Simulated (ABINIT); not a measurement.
A calculation with ABINIT 10.8.3 (patched build) of PtRh (native input, structure typed inline):

File run.abi:

```
pp_dirpath "./"
pseudos "Rh.GGA_PBE-JTH.xml, Pt.GGA_PBE-JTH.xml"

acell 6.9038882378 6.9038882378 6.9038882378
rprim
     0.0000000000     0.7071067812     0.7071067812
     0.7071067812     0.0000000000     0.7071067812
     0.7071067812     0.7071067812     0.0000000000
ntypat 2
znucl 45 78
natom 2
typat 1 2
xcart
     2.5833300000     2.5833300000     2.5833300000
     0.0000000000     0.0000000000     0.0000000000 Angstrom

ecut 16.0
pawecutdg 32.0
pawxcdev 0

kptopt 1
ngkpt 9 9 9
nshiftk 1
shiftk 0.0 0.0 0.0

ixc 11

nband 18
occopt 3
tsmear 0.05 eV

nstep 100
tolvrs 1.0e-9

iomode 3
prtwf 0
prteig 0
prtebands 0
enunit 2
prtden 1
prtvha 1
prtvclmb 1
prtpot 1
```

Potentials or basis: JTH PAW PBE v2.0.

Launch:

```sh
$ abinit run.abi > log 2>&1
```

The cell was built by a generator and needn't be a form met in nature.

Write the same calculation in another form: ASE script, structure typed inline.

As run:

File run.py:

```python
import json, os
import numpy as np
from ase.units import GPa
from ase.calculators.abinit import Abinit, AbinitProfile
from ase import Atoms

atoms = Atoms(['Rh', 'Pt'],
              cell=[[0.0, 2.58333, 2.58333], [2.58333, 0.0, 2.58333], [2.58333, 2.58333, 0.0]],
              scaled_positions=[[0.5, 0.5, 0.5], [0.0, 0.0, 0.0]],
              pbc=True)

profile = AbinitProfile(command='abinit', pp_paths=[os.path.abspath('pseudos')])
params = dict(
    pps='pawxml', xc='PBE',
    ecut=435.3822,
    pawecutdg=870.7644,
    pawxcdev=0,
    kptopt=1,
    ngkpt=[9, 9, 9],
    nshiftk=1,
    shiftk=[0.0, 0.0, 0.0],
    ixc=11,
    nband=18,
    occopt=3,
    tsmear=0.05,
    nstep=100,
    tolvrs=1e-09,
    prtwf=0,
    prtden=0,
)

atoms.calc = Abinit(profile=profile, directory='run', **params)
energy = atoms.get_potential_energy()
forces = atoms.get_forces()
stress = atoms.get_stress()
print(f'energy {energy:.6f} eV')
print('forces (eV/A)')
print(np.round(forces, 5))
print('stress (GPa, Voigt, tension positive)', np.round(stress / GPa, 4))
json.dump(dict(energy=energy, forces=forces.tolist(), stress=stress.tolist(), cell=atoms.cell.tolist(), frac=atoms.get_scaled_positions(wrap=False).tolist()), open('results.json', 'w'))
```

Potentials or basis: JTH PAW PBE v2.0.

Launch:

```sh
$ python run.py
```

Both were run:

|  | native input, structure typed inline | ASE script, structure typed inline |
| --- | --- | --- |
| Pressure | 0.4 GPa | 0.4 GPa |
| Band gap on the k mesh | none (metal or under the smearing width) | none (metal or under the smearing width) |
| Valence electrons inside the program's atomic spheres | Rh 14.90; Pt 8.63 | Rh 14.90; Pt 8.63 |

Keys that steer only the numerical path or the files written may differ.

Two timed runs behind this (PBE single point; inputs of 2 atoms) took 31 s of wall time each, on one thread of Arm Neoverse V1. The hosts were shared, so the times are rough.
